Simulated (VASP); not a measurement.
# ZrB (Cmmm) in VASP: further runs

The runs below take ZrB through band structure, RPA correlation energy, with rev-vdW-DF2+U, PBE.

All numbers are computed with VASP 6.6.1; they aren't measurements. Logs are shortened: lines on timing, memory, paths and dates and some standing lists are left out, and cuts for length are marked.

## Step 1: The structure

It takes space group Cmmm (No. 65, orthorhombic). Conventional cell: a = 3.923 Å, b = 3.971 Å, c = 4.014 Å, α = 90.00°, β = 90.00°, γ = 90.00°. Zr (site symmetry mmm) has 4 B at 1.96 to 1.99 Å as nearest neighbours. B (site symmetry mmm) is surrounded by 4 Zr at 1.96 to 1.99 Å.

The cell was built by a generator and needn't be a form met in nature.

## Step 2: Band structure, rev-vdW-DF2+U

Contents of INCAR:

```
SYSTEM = ZrB
  PREC = Accurate
  ENCUT = 520
  EDIFF = 1E-6
  ISMEAR = 0
  SIGMA = 0.05
  LREAL = .FALSE.
  LASPH = .FALSE.
  NELM = 80
  ALGO = Normal
  ISIF = 2
  LWAVE = .FALSE.
  LCHARG = .FALSE.
  LMAXMIX = 4
  LDAU = .TRUE.
  LDAUTYPE = 2
  LDAUL = 2 -1
  LDAUU = 5 0
  LDAUJ = 0 0
  LDAUPRINT = 1
  GGA = MK
  LUSE_VDW = .TRUE.
  AGGAC = 0.0
  PARAM1 = 0.1234
  PARAM2 = 0.711357
  ZAB_VDW = -1.8867
```

Contents of KPOINTS:

```
regular mesh
0
G
  10 10 7
  0 0 0
```

Contents of POSCAR:

```
ZrB
1.0
    1.9614334600     -1.9857162700      0.0000000000
    1.9614334600      1.9857162700      0.0000000000
    0.0000000000      0.0000000000      4.0139456300
Zr B
1 1
Direct
    0.0000000000      0.0000000000      0.5000000000
    0.5000000000      0.5000000000      0.5000000000
```

Contents of KPOINTS_OPT:

```
path GXSRAZGYX1A1TY,ZT
20
line-mode
reciprocal
 0.0000000000  0.0000000000  0.0000000000  G
 0.4939230150  0.4939230150  0.0000000000  X

 0.4939230150  0.4939230150  0.0000000000  X
 0.0000000000  0.5000000000  0.0000000000  S

 0.0000000000  0.5000000000  0.0000000000  S
 0.0000000000  0.5000000000  0.5000000000  R

 0.0000000000  0.5000000000  0.5000000000  R
 0.4939230150  0.4939230150  0.5000000000  A

 0.4939230150  0.4939230150  0.5000000000  A
 0.0000000000  0.0000000000  0.5000000000  Z

 0.0000000000  0.0000000000  0.5000000000  Z
 0.0000000000  0.0000000000  0.0000000000  G

 0.0000000000  0.0000000000  0.0000000000  G
-0.5000000000  0.5000000000  0.0000000000  Y

-0.5000000000  0.5000000000  0.0000000000  Y
-0.4939230150  0.5060769850  0.0000000000  X1

-0.4939230150  0.5060769850  0.0000000000  X1
-0.4939230150  0.5060769850  0.5000000000  A1

-0.4939230150  0.5060769850  0.5000000000  A1
-0.5000000000  0.5000000000  0.5000000000  T

-0.5000000000  0.5000000000  0.5000000000  T
-0.5000000000  0.5000000000  0.0000000000  Y

 0.0000000000  0.0000000000  0.5000000000  Z
-0.5000000000  0.5000000000  0.5000000000  T
```

Potentials or basis: VASP PAW PBE potentials, release 54 (Zr_sv, B).

Run with:

```sh
$ cat potpaw_PBE.54/Zr_sv/POTCAR potpaw_PBE.54/B/POTCAR > POTCAR
$ mpirun -np 1 vasp_std > vasp.out
```

OUTCAR:

```text
SYSTEM = ZrB
   PREC = Accurate
   ENCUT = 520
   EDIFF = 1E-6
   ISMEAR = 0
   LREAL = .FALSE.
   LASPH = .FALSE.
   NELM = 80
   ISIF = 2
   GGA = MK

 ion  position               nearest neighbor table
   1  0.000  0.000  0.500-   2 1.96   2 1.96   2 1.99   2 1.99
   2  0.500  0.500  0.500-   1 1.96   1 1.96   1 1.99   1 1.99

  LATTYP: Found a base centered orthorhombic cell.
 ALAT       =     3.9228669200
 B/A-ratio  =     1.0123801345
 C/A-ratio  =     1.0232173846

  Lattice vectors:

 A1 = (   1.9614334600,  -1.9857162700,   0.0000000000)
 A2 = (   1.9614334600,   1.9857162700,   0.0000000000)
 A3 = (   0.0000000000,   0.0000000000,   4.0139456300)

Analysis of symmetry for initial positions (statically):
=====================================================================
 Subroutine PRICEL returns:
 Original cell was already a primitive cell.

 Routine SETGRP: Setting up the symmetry group for a
 base centered orthorhombic supercell.

 Subroutine GETGRP returns: Found  8 space group operations
 (whereof  8 operations were pure point group operations)
 out of a pool of  8 trial point group operations.

The static configuration has the point symmetry D_2h.

Analysis of symmetry for dynamics (positions and initial velocities):
=====================================================================
 Subroutine PRICEL returns:
 Original cell was already a primitive cell.

 Routine SETGRP: Setting up the symmetry group for a
 base centered orthorhombic supercell.

 Subroutine GETGRP returns: Found  8 space group operations
 (whereof  8 operations were pure point group operations)
 out of a pool of  8 trial point group operations.

The dynamic configuration has the point symmetry D_2h.

 Subroutine INISYM returns: Found  8 space group operations
 (whereof  8 operations are pure point group operations),
 and found     1 'primitive' translations

----------------------------------------------------------------------------------------

                                     Primitive cell

  volume of cell :      31.2674
[... 152 lines left out ...]
 -0.0000  0.0000 -0.0094  0.0000  0.4802

 occupancies and eigenvectors

  o =  0.1218  v =  0.0000 -1.0000  0.0000 -0.0000 -0.0000  0.0000  0.0000  0.0000  0.0000  0.0000      0.0000  0.0000  0.0000  0.0000  0.0000  0.0000  0.0000  0.0000  0.0000  0.0000
  o =  0.1218  v =  0.0000  0.0000  0.0000  0.0000  0.0000  0.0000 -1.0000  0.0000 -0.0000 -0.0000      0.0000  0.0000  0.0000  0.0000  0.0000  0.0000  0.0000  0.0000  0.0000  0.0000
  o =  0.1280  v = -0.0000  0.0000 -0.0000 -1.0000  0.0000  0.0000  0.0000  0.0000  0.0000  0.0000      0.0000  0.0000  0.0000  0.0000  0.0000  0.0000  0.0000  0.0000  0.0000  0.0000
  o =  0.1280  v =  0.0000  0.0000  0.0000  0.0000  0.0000 -0.0000  0.0000 -0.0000 -1.0000  0.0000      0.0000  0.0000  0.0000  0.0000  0.0000  0.0000  0.0000  0.0000  0.0000  0.0000
  o =  0.1435  v = -0.0000 -0.0000 -0.9996  0.0000 -0.0280  0.0000  0.0000  0.0000  0.0000  0.0000      0.0000  0.0000  0.0000  0.0000  0.0000  0.0000  0.0000  0.0000  0.0000  0.0000
  o =  0.1435  v =  0.0000  0.0000  0.0000  0.0000  0.0000 -0.0000 -0.0000 -0.9996  0.0000 -0.0280      0.0000  0.0000  0.0000  0.0000  0.0000  0.0000  0.0000  0.0000  0.0000  0.0000
  o =  0.3251  v =  0.0000  0.0000  0.0000  0.0000  0.0000  1.0000  0.0000 -0.0000  0.0000 -0.0000      0.0000  0.0000  0.0000  0.0000  0.0000  0.0000  0.0000  0.0000  0.0000  0.0000
  o =  0.3251  v =  1.0000  0.0000 -0.0000  0.0000 -0.0000  0.0000  0.0000  0.0000  0.0000  0.0000      0.0000  0.0000  0.0000  0.0000  0.0000  0.0000  0.0000  0.0000  0.0000  0.0000
  o =  0.4805  v = -0.0000 -0.0000 -0.0280  0.0000  0.9996  0.0000  0.0000  0.0000  0.0000  0.0000      0.0000  0.0000  0.0000  0.0000  0.0000  0.0000  0.0000  0.0000  0.0000  0.0000
  o =  0.4805  v =  0.0000  0.0000  0.0000  0.0000  0.0000 -0.0000 -0.0000 -0.0280  0.0000  0.9996      0.0000  0.0000  0.0000  0.0000  0.0000  0.0000  0.0000  0.0000  0.0000  0.0000

 number of electron      15.0000001 magnetization

 Free energy of the ion-electron system (eV)
  ---------------------------------------------------
  ext. energy  EPLUGINS =         0.00000000
  ---------------------------------------------------
  free energy    TOTEN  =        -2.70135312 eV

  energy without entropy =       -2.69987362  energy(sigma->0) =       -2.70061337

 E-fermi :   7.4040     XC(G=0): -10.5383

 val. band max:        7.4027085288   @ k =  -0.4000   0.2000   0.0000
 cond. band min:       7.4257134752   @ k =   0.5000   0.4000   0.0000
 fundamental gap:      0.0230049463
 Fermi energy:         7.4039732434

 k-point     1 :       0.0000    0.0000    0.0000
  band No.  band energies     occupation
      1     -40.9796      2.00000
      2     -19.2928      2.00000
      3     -18.4787      2.00000
      4     -18.3896      2.00000
      5      -0.8854      2.00000
      6       5.4063      2.00000
      7       5.5174      2.00000
      8       7.3708      1.65129
      9      11.5540      0.00000
     10      11.8707      0.00000
     11      12.3089      0.00000
[... 309 lines left out ...]
 k-point    24 :       0.4000    0.3000    0.0000
  band No.  band energies     occupation
      1     -40.5864      2.00000
      2     -20.0475      2.00000
      3     -19.5036      2.00000
      4     -18.9196      2.00000
      5       0.4461      2.00000
      6       6.2252      2.00000
      7       6.4773      2.00000
      8       8.3654      0.00000
      9       8.9643      0.00000
     10       9.6802      0.00000
     11      13.5965      0.00000

 [... further k-points ...]
[... 5 lines left out ...]
  --------------------------------------------------------------------------------------
  -------------------------------------------------------------------------------------
  Total       25.8493851     25.5622058      0.0804471      0.0000000      0.0000000      0.0000000
  in kB     1324.5505681   1309.8351935      4.1221963      0.0000000      0.0000000      0.0000000
  external PRESSURE =     879.5026526 kB  Pullay stress =       0.0000000 kB

 VOLUME and BASIS-vectors are now :
 -----------------------------------------------------------------------------
  energy-cutoff  :      520.00
  volume of cell :       31.27
      direct lattice vectors                 reciprocal lattice vectors
     1.961433460 -1.985716270  0.000000000     0.254915606 -0.251798310  0.000000000
     1.961433460  1.985716270  0.000000000     0.254915606  0.251798310  0.000000000
     0.000000000  0.000000000  4.013945630     0.000000000  0.000000000  0.249131426

 POSITION                                       TOTAL-FORCE (eV/Angst)
 -----------------------------------------------------------------------------------
      0.00000      0.00000      2.00697        -0.000000      0.000000      0.000000
      1.96143      0.00000      2.00697         0.000000     -0.000000      0.000000
 -----------------------------------------------------------------------------------
    total drift:                               -0.000000     -0.000000     -0.000000

  FREE ENERGIE OF THE ION-ELECTRON SYSTEM (eV)
  ---------------------------------------------------
  free  energy   TOTEN  =        -2.7013531197 eV

  energy  without entropy=       -2.6998736214  energy(sigma->0) =       -2.70061337

Total vdW correction in eV:      1.8418466
```

OSZICAR:

```text
N       E                     dE             d eps       ncg     rms          rms(c)
DAV:   1     0.123611781877E+03    0.12361E+03   -0.81432E+03  2744   0.128E+03
DAV:   2     0.154770679117E+01   -0.12206E+03   -0.11430E+03  3128   0.335E+02
[... 21 lines left out ...]
DAV:   9    -0.210202407668E+05   -0.32946E-06     1943
       N       E                     dE             ncg
DAV:   1    -0.620231963313E+04   -0.84647E+05     2552
DAV:   2    -0.182096733907E+05   -0.12007E+05     2906
DAV:   3    -0.189456749752E+05   -0.73600E+03     4767
DAV:   4    -0.189714343447E+05   -0.25759E+02     2997
DAV:   5    -0.189721999948E+05   -0.76565E+00     3724
DAV:   6    -0.189722063634E+05   -0.63686E-02     3022
DAV:   7    -0.189722064935E+05   -0.13011E-03     3623
DAV:   8    -0.189722064949E+05   -0.13207E-05     1973
DAV:   9    -0.189722064951E+05   -0.19012E-06     1489
```

stdout:

```text
POSCAR found type information on POSCAR ZrB
 POSCAR found :  2 types and       2 ions
 scaLAPACK will be used
 -----------------------------------------------------------------------------
|                                                                             |
|                                                                             |
|     You have switched on vdW-DFT.                                           |
|     This routine was written and supplied by Jiri Klimes. We recommend      |
[... 16 lines left out ...]

 LDA part: xc-table for (Slater+PW92), standard interpolation
 POSCAR, INCAR and KPOINTS ok, starting setup
 FFT: planning ... GRIDC
 FFT: planning ... GRID_SOFT
 FFT: planning ... GRID
 WAVECAR not read
 entering main loop
 Start KPOINTS_OPT (optional k-point list driver)
k-point batch [1-124\240]
k-point batch [125-240\240]
```

It took 66 s on 1 thread of Intel Xeon Platinum 8488C (Sapphire Rapids), shared host; peak memory 0.32 GiB.

What came out:

```
Free energy             : -2.7014 eV
Pressure                : 88.0 GPa
Band gap along the path : none (metal or under the smearing width)
```

Levels at the corners of the path, in eV from the Fermi level:
| point | band 5 | band 6 | band 7 | band 8 | band 9 | band 10 |
| --- | --- | --- | --- | --- | --- | --- |
| Γ | -8.29 | -2.00 | -1.89 | -0.03 | 4.15 | 4.47 |
| X | -8.21 | 1.31 | 1.32 | 1.81 | 2.41 | 2.71 |
| X | -8.21 | 1.31 | 1.32 | 1.81 | 2.41 | 2.71 |
| S | -4.70 | -3.16 | -2.78 | -2.70 | 0.48 | 6.13 |
| S | -4.70 | -3.16 | -2.78 | -2.70 | 0.48 | 6.13 |
| R | -4.55 | -3.97 | -3.13 | -2.04 | 3.17 | 4.60 |
| R | -4.55 | -3.97 | -3.13 | -2.04 | 3.17 | 4.60 |
| A | -8.08 | 0.16 | 0.20 | 0.69 | 2.95 | 3.26 |
| A | -8.08 | 0.16 | 0.20 | 0.69 | 2.95 | 3.26 |
| Z | -7.79 | -3.05 | -1.93 | 3.03 | 4.23 | 4.54 |
| Z | -7.79 | -3.05 | -1.93 | 3.03 | 4.23 | 4.54 |
| Γ | -8.29 | -2.00 | -1.89 | -0.03 | 4.15 | 4.47 |
| Γ | -8.29 | -2.00 | -1.89 | -0.03 | 4.15 | 4.47 |
| Y | -8.21 | 1.31 | 1.37 | 1.76 | 2.41 | 2.72 |
| Y | -8.21 | 1.31 | 1.37 | 1.76 | 2.41 | 2.72 |
| X1 | -8.21 | 1.31 | 1.32 | 1.81 | 2.41 | 2.71 |
| X1 | -8.21 | 1.31 | 1.32 | 1.81 | 2.41 | 2.71 |
| A1 | -8.08 | 0.16 | 0.20 | 0.69 | 2.95 | 3.26 |
| A1 | -8.08 | 0.16 | 0.20 | 0.69 | 2.95 | 3.26 |
| T | -8.08 | 0.16 | 0.25 | 0.64 | 2.95 | 3.27 |
| T | -8.08 | 0.16 | 0.25 | 0.64 | 2.95 | 3.27 |
| Y | -8.21 | 1.31 | 1.37 | 1.76 | 2.41 | 2.72 |
| Z | -7.79 | -3.05 | -1.93 | 3.03 | 4.23 | 4.54 |
| T | -8.08 | 0.16 | 0.25 | 0.64 | 2.95 | 3.27 |

Eigenvalues of the final occupation matrices:
```
    site  spin  trace               eigenvalues
site 1 d     1   1.20  0.12 0.13 0.14 0.33 0.48
site 1 d     2   1.20  0.12 0.13 0.14 0.33 0.48
```

Caveat: the pressure on the cell as given is tens of GPa; the PAW data sets were made with another functional, which shifts forces and pressure a little; U without spin polarisation on a metal has little footing; the U is typed as a test and isn't derived for this compound.

(Continued in part 2 of 2.)
